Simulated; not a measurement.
## Stability checks on a candidate for FeCo3

It was reached by relaxing an invented guess, and it needn't be the stable form of this composition.

Computed with DFT PBE, scalar-relativistic, plane waves, PAW. Plane waves to 420 eV, a 12×12×18 mesh through Γ for the 4-atom cell and 0.10 eV Gaussian smearing; collinear spin.

```cif
data_structure
_symmetry_space_group_name_H-M 'Cmmm'
_symmetry_Int_Tables_number 65
_cell_length_a 5.0107
_cell_length_b 7.0770
_cell_length_c 2.5110
_cell_angle_alpha 90.000
_cell_angle_beta 90.000
_cell_angle_gamma 90.000
_cell_volume 89.04
loop_
_atom_site_label
_atom_site_type_symbol
_atom_site_symmetry_multiplicity
_atom_site_Wyckoff_symbol
_atom_site_fract_x
_atom_site_fract_y
_atom_site_fract_z
_atom_site_occupancy
Fe1 Fe 2 a 0.00000 0.00000 0.00000 1
Co1 Co 4 f 0.25000 0.25000 0.50000 1
Co2 Co 2 b 0.50000 0.00000 0.00000 1
```

Formation energies are uncorrected and refer to the elements' standard structures at the same level.

Q: These tests were run: energy against the elements; phonons at Γ; elastic tensor. What do they show?

A:

```tsv
test	result
energy against the elements	+0.02 eV/atom
phonons at Γ	lowest optical mode 119 cm⁻¹
elastic tensor	least eigenvalue 44 GPa
```

It fails none of these tests outright. Whether a mixture of other phases lies lower isn't tested here. Phonons away from Γ weren't computed. Undecided: energy against the elements (too near zero for this accuracy).

For metals, differences of a few meV/atom aren't resolved. Another magnetic order may lie lower. The run for the phonons used a 12×12×18 k mesh and Gaussian smearing of 0.20 eV. The run for the elastic tensor used a 12×12×18 k mesh and Gaussian smearing of 0.20 eV. The cell carries site moments Fe 2.6; Co 1.7 (×2), 1.8 μB.

Wall time of the runs, where recorded: PBE single point (4 atoms), 6.8 s; PBE cell relaxation (2 runs, 4 atoms), 29 s to 6 min each; PBE elastic-constant run (4 atoms), 22 min; PBE phonon run, 41 min. They ran on 4 threads of AMD EPYC (Zen 3). Launch command: `dft run input.yaml --threads 4 --pin off --max-ram 8192MiB --backend cpu --events-out ev --progress --plain --runs-dir out`. This isn't a like-for-like benchmark. The hosts were shared, and the program was a development build.
